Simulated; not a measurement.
Structure: a free-standing GeS-type puckered monolayer of SnSe, at its r2SCAN minimum. The sheet's in-plane cell has a = 4.606 Å, b = 4.161 Å (γ = 90.0°), and its outermost atoms lie 2.92 Å apart along the normal. Sn is surrounded by 3 Se at 2.70–2.80 Å; Se is surrounded by 3 Sn at 2.70–2.80 Å.

```yaml
crystal:
  lattice:
    - [4.60571, 0.00000, 0.00000]
    - [0.00000, 4.16116, 0.00000]
    - [0.00000, 0.00000, 28.96767]
  atoms:
    - { symbol: Sn, position: [0.09828, 0.00000, 0.37827] }
    - { symbol: Se, position: [0.50172, 0.50000, 0.36956] }
    - { symbol: Sn, position: [0.59828, 0.50000, 0.27763] }
    - { symbol: Se, position: [0.00172, 0.00000, 0.28634] }
```
Periodic in the plane only; c spans the vacuum.

The questions ask for values computed with an electronic-structure code on this geometry. Note: simulated data, non-magnetic, for a generated structure that need not be the stable one.

Given (6×6×1 mesh): The PBE gap is indirect, 1.20 eV (Γ–X (0.80 of the way from Γ) to Y–Γ (0.20 of the way from Y)), below the direct gap of 1.36 eV at Γ–X (0.80 of the way from Γ).

Q: Estimate the gap with LDA on 6×6×1.

A: The LDA gap is indirect, 1.11 eV (Γ–X (0.78 of the way from Γ) to Y–Γ (0.18 of the way from Y)), below the direct gap of 1.26 eV at Γ–X (0.78 of the way from Γ). The gap differs by -0.09 eV from PBE's.

Q: What does PBE+SOC give for the gap (6×6×1 mesh)?

A: PBE+SOC gives an indirect gap of 1.12 eV, from Γ–X (0.78 of the way from Γ) to Y–Γ (0.18 of the way from Y); the least direct gap is 1.31 eV at Γ–X (0.78 of the way from Γ). The gap differs by -0.08 eV from PBE's.

Q: What does r2SCAN give for the gap (6×6×1 mesh)?

A: The r2SCAN gap is indirect, 1.48 eV (Γ–X (0.78 of the way from Γ) to Y–Γ (0.18 of the way from Y)), below the direct gap of 1.66 eV at Γ–X (0.80 of the way from Γ). The gap differs by +0.28 eV from PBE's.

Q: Roughly how does the cost of the LDA run (6×6×1) compare with r2SCAN's (6×6×1)?

A: About 0.5 times as much (50 core-seconds against 100 core-seconds, on 4 threads of Arm Neoverse V1 (shared host)).

Q: What do these levels agree on?

A: Spin-orbit coupling moves the least or the direct gap by up to 0.08 eV, so it is at the margin where a tenth of an eV counts. All these functionals give a gap of the same kind, indirect.

Only the levels marked +SOC include spin-orbit coupling.

Where an edge lies off the special points, it is a point of the mesh or the k point where a search put PBE's edge or least direct gap, reused for the other functionals, whose own edges may lie a little apart; PBE's own value is read along its path and can be a few hundredths of an eV high.

Set aside, since their points miss a band edge that the other levels read or their mesh is too coarse: LC-ωPBE.
